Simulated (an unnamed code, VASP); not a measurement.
This is a calculation of BAs for VASP 6.6.1.

File INCAR:

```
ALGO = Normal
EDIFF = 1E-6
EDIFFG = -0.01
ENCUT = 600
GGA = PE
IBRION = 2
ISIF = 3
ISMEAR = -1
IVDW = 13
LASPH = T
LCHARG = F
LREAL = F
LWAVE = F
NELM = 100
NSW = 60
PREC = Accurate
SIGMA = 0.05
```

Contents of KPOINTS:

```
k-points
0
Gamma
  12 8 6
```

Contents of POSCAR:

```
BAs
1.0
    2.1275493300      0.0000000000      0.0000000000
    0.0000000000      3.1740629400      0.0000000000
    0.0000000000      0.0000000000      4.9509801800
B As
1 1
Direct
    0.0000000000      0.5000000000      0.0000000000
    0.5000000000      0.5000000000      0.5000000000
```

Potentials or basis: VASP PAW PBE potentials, release 64 (B, As).

Launch:

```sh
$ cat potpaw_PBE.64/B/POTCAR potpaw_PBE.64/As/POTCAR > POTCAR
$ mpirun -np 1 vasp_std > vasp.out
```

Problem. Set up the same calculation for the unnamed code. Potentials there: unnamed-code PAW.

Solution. As run (the cutoff follows the program's own potentials):

The input input.yaml:

```yaml
crystal:
  lattice:
    - [2.12754933, 0.0, 0.0]
    - [0.0, 3.17406294, 0.0]
    - [0.0, 0.0, 4.95098018]
  atoms:
    - { symbol: B, position: [0.0, 0.5, 0.0] }
    - { symbol: As, position: [0.5, 0.5, 0.5] }
hamiltonian:
  xc: pbe
  pseudopotentials: { kind: paw }
  dispersion: d4
kpoints:
  mp_grid: { grid: [12, 8, 6] }
scf:
  occupations: { method: fermi_dirac, width: 0.05 }
output:
  forces: true
  stress: true
  eigenvalues: true
relax:
  f_tol: 0.01
  max_steps: 40
  cell: { stress_tol: 0.05 }
```

Potentials or basis: unnamed-code PAW.

The run is started by

```sh
$ dft run input.yaml --threads 2 --pin off --max-ram 5632MiB --backend cpu --events-out ev --progress --plain --runs-dir out
```

Both were run:

|  | VASP | unnamed code | unnamed code less VASP |
| --- | --- | --- | --- |
| gap on the k mesh at the Fermi level, each at its own relaxed structure (eV) | none | none | - |
| relaxed volume (Å³/atom) | 12.59 | 12.56 | -0.036 |
| relaxed cell length with the largest relative difference (Å) | 3.140 | 3.136 | -0.0041 |
| energy change over the relaxation (meV/atom) | -1183 | -1179 | +4.7 |

A gap of «none» marks a metal or a gap that the smearing closes. The two sets of potentials don't hold the same shells in valence.

Caveats: the volume moved by over 15 %; the plane-wave basis is chosen anew once the cell has moved, so the energies of steps on either side of that aren't comparable (unnamed code).

How long it took:

|  | VASP | unnamed code |
| --- | --- | --- |
| wall time | not given | 53 s |
| run on | 1 core | 2 threads |
| processor | Intel Xeon 6975P-C (Granite Rapids) | Arm Neoverse V2 |
| launch command | `mpirun -np 1 vasp_std > vasp.out` | `dft run input.yaml --threads 2 --pin off --max-ram 5632MiB --backend cpu --events-out ev --progress --plain --runs-dir out` |

Each time is that of a single run on a shared host, so it is rough. The unnamed code's time covers its whole relaxation, of 31 steps. The unnamed code was a development build.
